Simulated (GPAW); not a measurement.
The system is DyS.

```
Dy S
1.0
     3.30993    0.00000    0.00000
     0.00000    3.30993    0.00000
     0.00000    0.00000    3.30993
Dy S
1 1
Direct
  0.00000 0.00000 0.00000
  0.50000 0.50000 0.50000
```

The cell comes from a database or a generator and needn't be the stable form of this composition.

| Property | Result |
| --- | --- |
| Program | GPAW 26.7.0 |
| Task | relaxation of cell and atoms |
| Functional | PBE |
| Dispersion | D4 |
| Potentials or basis | GPAW PAW data sets (gpaw-data 1.2.1) |
| Cutoff | 800 eV |
| Basis | pw |
| k mesh | 6 × 6 × 6 |
| Occupations | fermi-dirac, width 0.05 eV |
| Spin | collinear spin, ferromagnetic start |
| Starting moments | [5.0, 0.0] μB |

At the start: pressure 7.4 GPa; volume 18.13 Å³/atom.

Question: Where does the relaxation end?

Answer: Over 4 steps the energy falls by 30.2 meV/atom and the volume is 19.59 Å³/atom (+8.1 %); space group Pm-3m (No. 221, to 0.05 Å); moment 4.45 μB per cell.

The path:
```tsv
step	energy change (eV)	largest force (eV/Å)	pressure (GPa)	volume (Å³)
1	0.0000	0.0000	7.37	36.26
2	-0.0256	0.0000	5.46	36.92
3	-0.0604	0.0000	0.42	39.00
4	-0.0605	0.0000	0.03	39.19
```

Final structure:
```
Dy S
1.0
     3.39665    0.00000    0.00000
     0.00000    3.39665    0.00000
     0.00000    0.00000    3.39665
Dy S
1 1
Cartesian
  0.0000 0.0000 0.0000
  1.6983 1.6983 1.6983
```

Caveat: one-centre terms of the f shell are cut off; the magnetic or orbital state may not be the lowest; each step starts from the last one's moments, so a moment once lost doesn't come back; the real-space grid changes only in steps as the cell moves; without U or exact exchange the f levels are misplaced, which can close gaps and shift moments and volumes; pairwise dispersion overbinds metals, which lowers pressure and volume.

The PBE+D4 cell relaxation behind this (2 atoms in its input) took 3.3 min on one thread of Arm Neoverse V2. The host was shared, so the time is rough.
